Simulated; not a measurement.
# Equation of state of iridium, simple cubic

Method: DFT, PBEsol, plane waves (420 eV) with PAW, scalar-relativistic. (PAW data from PBE, frozen cores regenerated.)

The cell is scaled uniformly from the relaxed one, with fractional coordinates and shape fixed. Energies are extrapolated to zero smearing, pressures are those at the given smearing. Magnetic state: spin not included.

```csv
V (Å³/atom),E − E₀ (meV/atom),P (GPa)
14.465,249.0,47.24
15.122,98.7,27.44
15.780,20.9,11.82
16.437,0.1,-0.50
17.095,24.3,-10.20
17.752,83.8,-17.80
18.410,171.0,-23.73
```

Task: Fit a third-order Birch-Murnaghan equation.

Result: V₀ = 16.39 Å³/atom, B₀ = 276 GPa, B₀′ = 5.0.

Run times: 7 timed runs behind this (PBEsol equation of state) took 0.96 to 1.4 s of wall time each (median 1 s), on 2 threads (processor not recorded). The program was a development build.
